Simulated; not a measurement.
**SnGe2Te3: what a guessed cell relaxes into**

The task: take a trial cell of SnGe2Te3 to zero force and stress.

Computed with an electronic-structure code (DFT PBE, scalar-relativistic, plane waves, PAW, unless a step's input says otherwise).

**1. The starting structure**

It takes space group P-3m1 (No. 164, trigonal). The conventional cell has a = 4.314 Å, b = 4.314 Å, c = 10.568 Å, α = 90.00°, β = 90.00°, γ = 120.00°. Sn (site symmetry -3m) is surrounded by 6 Te at 3.05 Å. Ge (site symmetry 3m) has 6 Te at 3.05 Å as nearest neighbours. Te (site symmetry -3m) is surrounded by 6 Ge at 3.05 Å. Te (site symmetry 3m) has 3 Ge at 3.05 Å and 3 Sn at 3.05 Å as nearest neighbours.

Coordinates:

```xyz
6
Lattice="4.3142 0.0000 0.0000 -2.1571 3.7362 0.0000 0.0000 0.0000 10.5677" Properties=species:S:1:pos:R:3 pbc="T T T"
Sn    0.0000    0.0000    0.0000
Ge    0.0000    2.4908    7.0451
Ge    2.1571    1.2454    3.5226
Te    0.0000    0.0000    5.2839
Te    0.0000    2.4908    1.7613
Te    2.1571    1.2454    8.8064
```

The start is an ordering of an alloy on its end members' structure types: elements ordered on the sites of the GeTe type, Ge/Sn on Ge (P-3m1, No. 164).

**2. Probe: one point on a coarse mesh**

input.yaml

```yaml
crystal:
  lattice:
    - [4.3142472, 0.0, 0.0]
    - [-2.1571236, 3.73624768, 0.0]
    - [0.0, 0.0, 10.56770427]
  atoms:
    - { symbol: Sn, position: [0.0, 0.0, 0.0] }
    - { symbol: Ge, position: [0.33333333, 0.66666667, 0.66666667] }
    - { symbol: Ge, position: [0.66666667, 0.33333333, 0.33333333] }
    - { symbol: Te, position: [0.0, 0.0, 0.5] }
    - { symbol: Te, position: [0.33333333, 0.66666667, 0.16666667] }
    - { symbol: Te, position: [0.66666667, 0.33333333, 0.83333333] }
basis:
  ecutwfc: 420
kpoints:
  mp_grid: { grid: [6, 6, 2] }
hamiltonian:
  xc: pbe
scf:
  occupations: { method: gaussian, width: 0.1 }
  lower_state_search: "off"
output:
  forces: true
  stress: true
  eigenvalues: true
```

Started as:

```sh
> dft run input.yaml --threads 1 --pin off --max-ram 2560MiB --backend cpu --events-out ev --progress --plain --runs-dir out
```

The log of the run, cut to the lines that bear on the results:

```text
[...]
SCF converged after 7 iterations
Free energy (F): -35554.683508 eV
[...]
E sigma→0 (E₀):  -35554.682554 eV
Entropy (-TS):   -0.001908 eV (-0.318 meV/atom)
Fermi energy:    9.628537 eV
[...]
--- Forces (eV/Å), atoms counted from 1 ---
  atom   1  Sn     0.00000000     0.00000000     0.00000000
  atom   2  Ge    -0.00000000     0.00000000    -0.08696972
  atom   3  Ge     0.00000000    -0.00000000     0.08696972
  atom   4  Te     0.00000000     0.00000000     0.00000000
  atom   5  Te     0.00000000     0.00000000     0.79783227
  atom   6  Te    -0.00000000    -0.00000000    -0.79783227
[...]
--- Stress (GPa, compression-positive) ---
        1.592935       0.000000      -0.000000
        0.000000       1.592935       0.000000
       -0.000000       0.000000       1.718219
  P = ⅓ Tr σ = 1.6347 GPa (16.347 kbar)
--- Band table (eV; the first three rows and the last of 14) ---
[...]
```

It took 19 s on 1 thread of AMD EPYC (Zen 3), shared host; peak memory 0.49 GiB.

From the probe: pressure 1.6 GPa, largest force 0.80 eV/Å, gap on this mesh 0.21 eV. A guess like this is first relaxed loosely on the coarse mesh.

**3. Rough relaxation on the coarse mesh**

Edit input.yaml of step 2 so:

```diff
@@ -25 +25,6 @@
   eigenvalues: true
+relax:
+  adjacent_minimum: "off"
+  f_tol: 0.04
+  max_steps: 70
+  cell: { stress_tol: 0.4 }
```

Started as:

```sh
> dft run input.yaml --threads 1 --pin off --max-ram 2560MiB --backend cpu --events-out ev --progress --plain --runs-dir out
```

The log of the run:

```text
Warning: RAYON_NUM_THREADS=1 ignored (pool sized by the plan → 1); use --threads N
Engine: dft, x86_64-unknown-linux-gnu
Pseudopotentials: kind: paw
Pseudopotential: Sn, paw, valence charge 14, recommended cutoff 420 eV (normal), Sn.paw
Pseudopotential: Ge, paw, valence charge 14, recommended cutoff 420 eV (normal), Ge.paw
Pseudopotential: Te, paw, valence charge 16, recommended cutoff 420 eV (normal), Te.paw
Functional definition: PBE
  parameter kappa = 0.804
  parameter beta = 0.06672455060314922
  exchange = pbe_x(kappa = kappa, mu = beta*pi^2/3)
  correlation = pbe_c(beta = beta)
Crystal: 6 atoms, lattice volume = 170.342 Å³
Basis set: ecut = 420 eV, 3245 PW (Γ), exchange–correlation on 60×60×144 points (8 copies of the dense FFT grid, shifted against one another)
Bands: 54, of which v1, the nominal top of the filled ones, is band 45 counted from 1 (44 counted from 0)
Symmetry: 12 space group operations
Space group: P-3m1 (ITA 164), of the structure as read, at distance tolerance 5.5e-5 Å
k-points: 14 of 72
Non-local potential: Sn, projectors of the file, l = 0: 2, l = 1: 2, l = 2: 2, l = 3: 2
Non-local potential: Ge, projectors of the file, l = 0: 2, l = 1: 2, l = 2: 3, l = 3: 1
Non-local potential: Te, projectors of the file, l = 0: 2, l = 1: 2, l = 2: 2, l = 3: 2
PAW form: soft (Blöchl's): semilocal exchange-correlation on the pseudo side does not see the compensation charge
PAW one-centre angular grid: Sn, 590 points (default); XC on 64 Gauss nodes
PAW one-centre angular grid: Ge, 590 points (default); XC on 64 Gauss nodes
PAW one-centre angular grid: Te, 590 points (default); XC on 64 Gauss nodes
Initial density: superposition of atomic densities (neutral atoms: chi_scale 0, normalization atom), corrected by the library's trained network
Initial wavefunctions: pseudopotential atomic-orbital guess
Functional: x = pbe(κ = 0.804, μ = 0.2195149727645171), c = pbe(β = 0.06672455060314922)
SCF iter   1: F=—  HF=-35554.687314 eV  |F-HF|=—  |Δ(HF+E_count)|=         —  Δρ=1.57e-3  dr2=7.24e-3  ethr=1.77e-3  ⟨swp⟩=7.5  Hψ=2977  notcnv=0
preconditioner: auto → Resta (q_TF=auto, 2.453 Å⁻¹)  ε∞=4.6  [insulator: Δε(μ)=0.225 eV  Ē_g=8.219 eV  σ=0.100 eV  W_gap=0.85  n_scr=50 (ndim 8)  ℏωp=15.6 eV  f_vac=0.008  D(μ)=0.34/eV (n_scr^D=2)  ε∞_Penn≈4.6]
SCF iter   2: F=—  HF=-35554.683470 eV  |F-HF|=—  |Δ(HF+E_count)|=   3.84e-3  Δρ=7.92e-4  dr2=1.20e-3  ethr=8.04e-6  ⟨swp⟩=2.6  Hψ=1563  notcnv=0
SCF iter   3: F=—  HF=-35554.683517 eV  |F-HF|=—  |Δ(HF+E_count)|=   4.71e-5  Δρ=2.40e-4  dr2=9.81e-5  ethr=1.33e-6  ⟨swp⟩=2.0  Hψ=881  notcnv=0
SCF iter   4: F=—  HF=-35554.683504 eV  |F-HF|=—  |Δ(HF+E_count)|=   1.32e-5  Δρ=8.23e-5  dr2=8.19e-6  ethr=1.09e-7  ⟨swp⟩=2.0  Hψ=919  notcnv=0
SCF iter   5: F=—  HF=-35554.683508 eV  |F-HF|=—  |Δ(HF+E_count)|=   4.11e-6  Δρ=2.08e-5  dr2=7.70e-7  ethr=9.10e-9  ⟨swp⟩=2.0  Hψ=1352  notcnv=0
SCF iter   6: F=—  HF=-35554.683508 eV  |F-HF|=—  |Δ(HF+E_count)|=   2.62e-7  Δρ=9.53e-6  dr2=1.54e-7  ethr=1.11e-10  ⟨swp⟩=9.6  Hψ=3475  notcnv=0
SCF iter   7: F=-35554.683508 eV  HF=-35554.683508 eV  |F-HF|=1.32e-8  |Δ(HF+E_count)|=   2.88e-8  Δρ=2.63e-6  dr2=3.02e-8  ethr=1.11e-10  ⟨swp⟩=4.7  Hψ=2509  notcnv=0
SCF 1 converged in 7 iterations: F = -35554.683508 eV  dr2 = 3.02e-8
relax step   1: F+E_penalty+E_count = -35554.68350799 eV  Δ(F+E_penalty+E_count) = +0.000e0 eV  max|allowed force component| = 7.978e-1 eV/Å  Δτ_max = 0.0000 Å  P = +1.635 GPa  Ω = 170.342 Å³  (7 SCF iters, dr2 threshold 1.00e-7 eV, accepted)
Crystal: 6 atoms, lattice volume = 176.406 Å³
Basis set: ecut = 420 eV, 3437 PW (Γ), exchange–correlation on 60×60×144 points (8 copies of the dense FFT grid, shifted against one another)
Initial density: handed on by an earlier stage of this run
Initial wavefunctions: those handed on with the density
iter 1 solved again at ethr=6.83e-5 eV; its pass at ethr=3.10e-3 eV (dr2=6.15e-2 eV) is discarded
SCF iter   1: F=—  HF=-35554.845727 eV  |F-HF|=—  |Δ(HF+E_count)|=         —  Δρ=3.65e-3  dr2=5.89e-2  ethr=6.83e-5  ⟨swp⟩=2.0  Hψ=3623  notcnv=0
preconditioner: auto → Resta (q_TF=auto, 2.439 Å⁻¹)  ε∞=4.6  [insulator: Δε(μ)=0.312 eV  Ē_g=8.043 eV  σ=0.100 eV  W_gap=0.97  n_scr=50 (ndim 8)  ℏωp=15.3 eV  f_vac=0.011  D(μ)=0.05/eV (n_scr^D=0)  ε∞_Penn≈4.6]
SCF iter   2: F=—  HF=-35554.839191 eV  |F-HF|=—  |Δ(HF+E_count)|=   6.54e-3  Δρ=1.93e-3  dr2=8.63e-3  ethr=6.54e-5  ⟨swp⟩=1.6  Hψ=783  notcnv=0
SCF iter   3: F=—  HF=-35554.838819 eV  |F-HF|=—  |Δ(HF+E_count)|=   3.73e-4  Δρ=9.36e-4  dr2=2.09e-3  ethr=9.59e-6  ⟨swp⟩=2.0  Hψ=877  notcnv=0
SCF iter   4: F=—  HF=-35554.839001 eV  |F-HF|=—  |Δ(HF+E_count)|=   1.82e-4  Δρ=2.04e-4  dr2=1.09e-4  ethr=2.32e-6  ⟨swp⟩=1.9  Hψ=841  notcnv=0
SCF iter   5: F=—  HF=-35554.839000 eV  |F-HF|=—  |Δ(HF+E_count)|=   3.01e-7  Δρ=5.81e-5  dr2=8.28e-6  ethr=1.21e-7  ⟨swp⟩=3.0  Hψ=1221  notcnv=0
SCF iter   6: F=—  HF=-35554.839005 eV  |F-HF|=—  |Δ(HF+E_count)|=   4.36e-6  Δρ=2.34e-5  dr2=1.08e-6  ethr=9.20e-9  ⟨swp⟩=2.0  Hψ=1176  notcnv=0
SCF iter   7: F=-35554.839005 eV  HF=-35554.839005 eV  |F-HF|=3.04e-8  |Δ(HF+E_count)|=   5.44e-7  Δρ=9.66e-6  dr2=1.97e-7  ethr=6.67e-10  ⟨swp⟩=7.2  Hψ=3281  notcnv=0
SCF 2 converged in 7 iterations: F = -35554.839005 eV  dr2 = 1.97e-7
relax step   2: F+E_penalty+E_count = -35554.83900535 eV  Δ(F+E_penalty+E_count) = -1.555e-1 eV  max|allowed force component| = 1.184e-1 eV/Å  Δτ_max = 0.1981 Å  P = -0.422 GPa  Ω = 176.406 Å³  energy of the carried Pulay correction = -1.053e-3 eV  (7 SCF iters, dr2 threshold 6.00e-7 eV, accepted)
Crystal: 6 atoms, lattice volume = 174.733 Å³
Basis set: ecut = 420 eV, 3413 PW (Γ), exchange–correlation on 60×60×144 points (8 copies of the dense FFT grid, shifted against one another)
iter 1 solved again at ethr=4.30e-6 eV; its pass at ethr=3.10e-3 eV (dr2=3.87e-3 eV) is discarded
SCF iter   1: F=—  HF=-35554.845408 eV  |F-HF|=—  |Δ(HF+E_count)|=         —  Δρ=5.12e-4  dr2=3.89e-3  ethr=4.30e-6  ⟨swp⟩=2.1  Hψ=3351  notcnv=0
preconditioner: auto → Resta (q_TF=auto, 2.443 Å⁻¹)  ε∞=4.6  [insulator: Δε(μ)=0.240 eV  Ē_g=8.078 eV  σ=0.100 eV  W_gap=0.90  n_scr=50 (ndim 8)  ℏωp=15.4 eV  f_vac=0.007  D(μ)=0.13/eV (n_scr^D=0)  ε∞_Penn≈4.6]
SCF iter   2: F=—  HF=-35554.844971 eV  |F-HF|=—  |Δ(HF+E_count)|=   4.37e-4  Δρ=2.35e-4  dr2=2.21e-4  ethr=4.30e-6  ⟨swp⟩=1.9  Hψ=814  notcnv=0
SCF iter   3: F=—  HF=-35554.844889 eV  |F-HF|=—  |Δ(HF+E_count)|=   8.23e-5  Δρ=1.39e-4  dr2=4.88e-5  ethr=2.46e-7  ⟨swp⟩=2.0  Hψ=970  notcnv=0
SCF iter   4: F=—  HF=-35554.844890 eV  |F-HF|=—  |Δ(HF+E_count)|=   1.21e-6  Δρ=5.49e-5  dr2=8.02e-6  ethr=5.43e-8  ⟨swp⟩=2.3  Hψ=1007  notcnv=0
SCF iter   5: F=-35554.844890 eV  HF=-35554.844890 eV  |F-HF|=5.60e-10  |Δ(HF+E_count)|=   4.39e-7  Δρ=1.57e-5  dr2=5.33e-7  ethr=6.67e-10  ⟨swp⟩=5.7  Hψ=3656  notcnv=0
SCF 3 converged in 5 iterations: F = -35554.844890 eV  dr2 = 5.33e-7
relax step   3: F+E_penalty+E_count = -35554.84489045 eV  Δ(F+E_penalty+E_count) = -5.885e-3 eV  max|allowed force component| = 3.193e-2 eV/Å  Δτ_max = 0.0180 Å  P = +0.000 GPa  Ω = 174.733 Å³  energy of the carried Pulay correction = -7.660e-4 eV  (5 SCF iters, dr2 threshold 6.00e-7 eV, accepted)
Initial wavefunctions: pseudopotential atomic-orbital guess (no wavefunctions were taken with the density)
iter 1 solved again at ethr=1.31e-7 eV; its pass at ethr=3.10e-3 eV (dr2=1.18e-4 eV) is discarded
SCF iter   1: F=—  HF=-35554.836969 eV  |F-HF|=—  |Δ(HF+E_count)|=         —  Δρ=5.91e-4  dr2=1.58e-5  ethr=1.31e-7  ⟨swp⟩=3.6  Hψ=4794  notcnv=0
preconditioner: auto → Resta (q_TF=auto, 2.443 Å⁻¹)  ε∞=4.6  [insulator: Δε(μ)=0.242 eV  Ē_g=8.081 eV  σ=0.100 eV  W_gap=0.90  n_scr=50 (ndim 8)  ℏωp=15.4 eV  f_vac=0.008  D(μ)=0.13/eV (n_scr^D=0)  ε∞_Penn≈4.6]
SCF iter   2: F=—  HF=-35554.843373 eV  |F-HF|=—  |Δ(HF+E_count)|=   6.40e-3  Δρ=2.98e-4  dr2=3.56e-6  ethr=1.75e-8  ⟨swp⟩=2.0  Hψ=969  notcnv=0
SCF iter   3: F=—  HF=-35554.845599 eV  |F-HF|=—  |Δ(HF+E_count)|=   2.23e-3  Δρ=2.89e-5  dr2=7.92e-8  ethr=3.96e-9  ⟨swp⟩=2.0  Hψ=963  notcnv=0
SCF iter   4: F=—  HF=-35554.845619 eV  |F-HF|=—  |Δ(HF+E_count)|=   2.03e-5  Δρ=2.68e-6  dr2=7.43e-9  ethr=8.80e-11  ⟨swp⟩=2.0  Hψ=1176  notcnv=0
SCF iter   5: F=-35554.845619 eV  HF=-35554.845619 eV  |F-HF|=9.97e-10  |Δ(HF+E_count)|=   8.84e-8  Δρ=8.12e-7  dr2=1.77e-9  ethr=4.27e-12  ⟨swp⟩=5.6  Hψ=2933  notcnv=0
SCF 4 converged in 5 iterations: F = -35554.845619 eV  dr2 = 1.77e-9
relax step   4: F+E_penalty+E_count = -35554.84561902 eV  Δ(F+E_penalty+E_count) = -7.286e-4 eV  max|allowed force component| = 3.189e-2 eV/Å  Δτ_max = 0.0000 Å  P = -0.002 GPa  Ω = 174.733 Å³  stress off target by 1.68e-2 GPa  SCF on the basis re-selected at this cell (its energy is not comparable with the rows above)  (5 SCF iters)
basis re-selected at this cell: Δ(F+E_penalty+E_count) = -7.286e-4 eV, ΔP = -0.003 GPa vs the last step (what re-selecting the basis moved, of the pressure what is left beyond the Pulay correction that the steps carried, after the strain that the cell walked since its last selection, with what the two solves' SCF thresholds leave and, on support functions, any second-order correction that the steps lacked; it is no measure of the basis error at this ecutwfc). This SCF's stress stands 1.68e-2 GPa from its target on what of the cell is left free (relax.cell.stress_tol is 4.00e-1 GPa) and its largest allowed force component is 3.19e-2 eV/Å (relax.f_tol is 4.00e-2 eV/Å): within both
SCF converged after 5 iterations
Free energy (F): -35554.845619 eV
Harris-Foulkes:  -35554.845619 eV  (|F-HF|=9.97e-10)
Internal energy: -35554.844971 eV  (E = F + TS)
E sigma→0 (E₀):  -35554.845295 eV
Entropy (-TS):   -0.000648 eV (-0.108 meV/atom)
Fermi energy:    9.214220 eV
--- Per-component energies (eV) ---
  E_band       = -1166.495347
  E_kinetic    = 943.015345
  E_local      = -9390.550455  (includes V_loc(G=0)·N_el)
  E_nonlocal   = -136.871890
  E_hartree    = 5024.631657
  E_xc         = -905.733509
  E_vxc        = -535.677584  (∫ρ·V_xc dr)
  E_paw        = -22148.940062  (= ΣΔE_a)
  E_vpaw       = -2095.674948  (= ΣTr[D̂ρ^β])
  E_aug_tail   = 0.000009  (compensation charges beyond the density's cutoff)
  E_ewald      = -8940.396067
  E_smearing   = -0.000648  (= −TS)
  E_closure    = 0.000000  (closes the sum)
  Σ components = -35554.845619   (vs F -35554.845619, Δ=0.00e0)
--- Forces (eV/Å), atoms counted from 1 ---
  atom   1  Sn     0.00000000     0.00000000     0.00000000
  atom   2  Ge     0.00000000     0.00000000     0.03189353
  atom   3  Ge    -0.00000000     0.00000000    -0.03189353
  atom   4  Te     0.00000000     0.00000000     0.00000000
  atom   5  Te     0.00000000    -0.00000000    -0.00836245
  atom   6  Te     0.00000000     0.00000000     0.00836245
  max |Σ_I F_I| component: 1.05e-30 eV/Å
--- Stress (GPa, compression-positive) ---
       -0.011712      -0.000000       0.000000
        0.000000      -0.011712      -0.000000
        0.000000      -0.000000       0.016837
  P = ⅓ Tr σ = -0.0022 GPa (-0.022 kbar)
--- Band table (eV; the first three rows and the last of 14) ---
  k-point 0: bands = ["-27.7874", "-27.7874", "-27.7780", "-27.7780", "-27.7738", "-27.7640", "-27.7639", "-27.7638", "-27.7638", "-27.7637", "-27.7637", "-27.7566", "-27.7566", "-27.7565", "-27.7565", "-15.9478", "-15.9478", "-15.9467", "-15.9467", "-15.9435", "-15.9435", "-15.9431", "-15.9430", "-15.9423", "-15.9423", "-12.6840", "-12.6840", "-12.6726", "-12.6721", "-12.6721", "-3.7447", "-2.8669", "-2.6081", "1.1816", "1.5143", "4.1016", "7.2101", "7.2485", "7.2485", "7.5062", "7.5062", "7.5522", "7.5522", "8.2995", "8.8186", "9.9091", "9.9091", "10.2123", "10.3475", "10.3568", "10.3568", "12.5267", "12.5267", "12.5443"]
  k-point 1: bands = ["-27.7874", "-27.7874", "-27.7780", "-27.7780", "-27.7738", "-27.7640", "-27.7639", "-27.7639", "-27.7639", "-27.7637", "-27.7637", "-27.7566", "-27.7566", "-27.7565", "-27.7565", "-15.9478", "-15.9478", "-15.9467", "-15.9467", "-15.9434", "-15.9434", "-15.9431", "-15.9430", "-15.9423", "-15.9423", "-12.6840", "-12.6840", "-12.6726", "-12.6721", "-12.6721", "-3.6137", "-3.3061", "-2.1718", "0.3776", "2.9326", "3.2191", "7.2530", "7.2530", "7.4022", "7.4022", "7.5065", "7.6917", "7.6917", "8.1138", "9.1116", "9.4338", "9.4834", "9.4834", "11.4360", "11.4360", "11.4864", "11.6112", "11.6112", "11.7684"]
  k-point 2: bands = ["-27.7874", "-27.7871", "-27.7781", "-27.7780", "-27.7736", "-27.7640", "-27.7639", "-27.7639", "-27.7638", "-27.7637", "-27.7637", "-27.7565", "-27.7565", "-27.7562", "-27.7562", "-15.9484", "-15.9476", "-15.9472", "-15.9465", "-15.9436", "-15.9432", "-15.9430", "-15.9426", "-15.9422", "-15.9421", "-12.6854", "-12.6816", "-12.6737", "-12.6720", "-12.6710", "-3.5133", "-2.6777", "-2.4402", "1.1941", "1.5713", "3.2355", "5.7039", "6.5153", "6.5317", "7.1336", "7.1408", "7.2984", "7.7612", "8.0841", "8.5965", "9.7588", "9.9609", "10.8301", "11.1826", "11.6614", "11.8467", "12.0646", "12.1245", "12.9560"]
  k-point 13: bands = ["-27.7867", "-27.7867", "-27.7783", "-27.7783", "-27.7730", "-27.7642", "-27.7641", "-27.7641", "-27.7639", "-27.7631", "-27.7631", "-27.7558", "-27.7558", "-27.7558", "-27.7557", "-15.9492", "-15.9480", "-15.9480", "-15.9468", "-15.9429", "-15.9429", "-15.9429", "-15.9420", "-15.9414", "-15.9414", "-12.6839", "-12.6839", "-12.6728", "-12.6728", "-12.6660", "-1.9021", "-1.8628", "-1.8628", "0.5862", "0.5862", "1.7386", "4.8757", "4.8757", "4.9710", "5.0543", "5.2045", "5.2045", "8.3512", "8.3512", "8.4935", "9.7435", "9.7435", "9.8340", "13.2024", "13.2024", "13.6929", "13.6929", "13.7392", "13.7974"]
--- Relaxed structure (3 steps of the walk, 3 accepted, 1 SCFs on fresh bases) ---
  F+E_penalty+E_count = -35554.84561902 eV   max|allowed force component| = 3.189e-2 eV/Å   (the final SCF, on the basis selected at the relaxed cell)
  cell:  # Å, volume = 174.7325 Å³
    - [4.338842846698352, 3.197646513743933e-33, 1.0995210887980875e-17]
    - [-2.169421423349176, 3.7575481282691636, -5.497605443990438e-18]
    - [2.693265628078294e-17, 9.790752917282638e-34, 10.717544693857931]
  atoms:
    - { symbol: Sn, position: [-2.3721604222655946e-34, 3.150104838004884e-35, -5.471776498330565e-20] }
    - { symbol: Ge, position: [0.33333333333333337, 0.6666666666666667, 0.6581203130160678] }
    - { symbol: Ge, position: [0.6666666666666667, 0.33333333333333337, 0.3418796869839323] }
    - { symbol: Te, position: [-7.703719777548943e-34, 1.8614255860937962e-35, 0.5] }
    - { symbol: Te, position: [0.33333333333333337, 0.6666666666666667, 0.1837137165583344] }
    - { symbol: Te, position: [0.6666666666666667, 0.33333333333333337, 0.8162862834416656] }
```

Run time: 70 s. Hardware: 1 thread of AMD EPYC (Zen 3), shared host; peak memory 0.51 GiB.

Step by step:

```
step  energy from step 1 (eV/cell)  largest force component (eV/Å)  pressure (GPa)  volume (Å³)
   1                        0.0000                          0.7978            1.63       170.34
   2                       -0.1555                          0.1184           -0.42       176.41
   3                       -0.1614                          0.0319            0.00       174.73
   4                       -0.1621                          0.0319            0.00       174.73
```

Step 1 is the start. Step 4 repeats the geometry before it on a plane-wave basis chosen anew for that cell, so its energy need not be comparable with the rows above.

|  | before | after | change |
| --- | --- | --- | --- |
| a (Å) | 4.314 | 4.339 | +0.6 % |
| b (Å) | 4.314 | 4.339 | +0.6 % |
| c (Å) | 10.568 | 10.718 | +1.4 % |
| volume (Å³/atom) | 28.39 | 29.12 | +2.6 % |
| shortest distance (Å) | 3.051 | 3.024 | -0.9 % |
| space group (0.01 Å) | P-3m1 | P-3m1 | same |

Forces and stress were held to the start's 12 operations: a distortion of lower symmetry was not tested.

(Continued in part 2 of 2.)
